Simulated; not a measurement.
## Notes on ZnCu$_{2}$SnS$_{4}$

```xyz
8
Lattice="-0.0327 5.2583 -0.0839 5.3135 -0.0327 -0.0241 2.6644 2.6965 -5.2697" Properties=species:S:1:pos:R:3 pbc="T T T"
Sn    5.1305    5.2674   -5.2793
S     4.2115    3.7917   -1.1425
S     6.3615    3.5025   -3.9130
S     1.1839    1.0934   -1.2587
S     3.9815    6.6460   -3.3633
Cu    2.4114    5.4055   -2.7252
Cu    5.4018    2.4431   -2.7230
Zn    7.4707    7.7809   -5.2808
```

The numbers come from plane-wave PAW DFT: PBE, collinear spin, 420 eV, 4×4×4 (shifted by 0.5, 0, 0 steps) k points, fermi-dirac occupations (width 0.1 eV). Nothing was relaxed.

The state carries no moments; the state need not be the lowest.

What is the character of the valence top and the conduction bottom?

Within 0.7 eV of the edges, the states project mainly on S p (55 %) and Cu d (34 %) below the gap and on S p (52 %) and Sn s (24 %) above it.

Is the cell too large or too small?

The pressure is 27.2 GPa (compression positive), so with the atoms held at these fractions the cell would first expand; the forces are large, so a full relaxation may end otherwise. The principal stresses 9.2, 27.0, 45.3 GPa differ, so its shape would change too.

Metal or insulator? Give the gap.

The gap on the k mesh is 0.47 eV; the mesh may miss the band edges, so the true gap of this level can be smaller.

What is the formation energy?

0.33 eV an atom against the elements' usual phases (free molecules for gases, crystals otherwise, with no correction for O₂ or N₂), so at this geometry it isn't bound against them. Relaxing would lower it.

Origin: a cell with some sites substituted, so it need not be a known compound. Caveats: an odd or shifted mesh can miss the band edges, so this level's true gap may be smaller; no spin-orbit coupling, which can shift this gap by tenths of an eV; atoms or cell far from equilibrium.

Time and hardware: the run behind this (8 atoms in its input) needed 2.5 min on one thread (processor not recorded). The program was a development build.
